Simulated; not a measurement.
Level of theory: DFT PBE, scalar-relativistic, plane waves, PAW. Settings: cutoff 420 eV, Γ-centred meshes spaced at most about 0.3 Å⁻¹, and about 0.25 Å⁻¹ or finer for metals (2π included), Gaussian smearing. No spin polarisation.

All energies are static (0 K, no zero-point motion).

Question: Which of these relaxed structures of Sn5GeN2 is the lowest in energy?
A.

```
CELL_PARAMETERS angstrom
3.35394 0.00000 0.00000
-1.67697 2.90460 0.00000
0.00000 0.00000 17.42820
ATOMIC_POSITIONS crystal
Sn 0.00000 0.00000 0.00000
Sn 0.66667 0.33333 0.17835
Sn 0.33333 0.66667 0.82165
Sn 0.66667 0.33333 0.63919
Sn 0.33333 0.66667 0.36081
Ge 0.00000 0.00000 0.50000
N 0.66667 0.33333 0.88708
N 0.33333 0.66667 0.11292
```

B.

```
CELL_PARAMETERS angstrom
-3.91940 3.91940 2.95304
3.91940 -3.91940 2.95304
3.91940 3.91940 -2.95304
ATOMIC_POSITIONS crystal
Sn 0.14036 0.65535 0.79571
Sn 0.65535 0.85964 0.51499
Sn 0.34465 0.14036 0.48501
Sn 0.85964 0.34465 0.20429
Sn 0.50000 0.50000 0.00000
Ge 0.00000 0.00000 0.00000
N 0.25000 0.75000 0.50000
N 0.75000 0.25000 0.50000
```

C.

```
CELL_PARAMETERS angstrom
3.49475 -3.74576 0.00000
3.49475 3.74576 0.00000
0.00000 0.00000 7.50446
ATOMIC_POSITIONS crystal
Sn 0.50000 0.50000 0.50000
Sn 0.00000 0.50000 0.21186
Sn 0.50000 0.00000 0.78814
Sn 0.00000 0.50000 0.78814
Sn 0.50000 0.00000 0.21186
Ge 0.00000 0.00000 0.00000
N 0.92499 0.07501 0.50000
N 0.07501 0.92499 0.50000
```

Answer: B. The next of these, C, lies 110 meV/atom higher. Forms: B I4/m; C Cmmm; A P-3m1. C holds N–N pairs as short as in free N₂ molecules (shortest 1.12 Å) (bonds between like non-metal atoms; other contacts aren't counted). All come from invented guesses. Even the lowest of the cells shown lies +0.16 eV/atom against the elements.

Weakly bound directions are ill-defined at this level, which has no dispersion term (P-3m1), and this can change margins and order among such cells. Cells relaxed within their symmetry can be saddle points. Some structure types and database cells were kept out of the candidates from the start, so a known form may be missing.
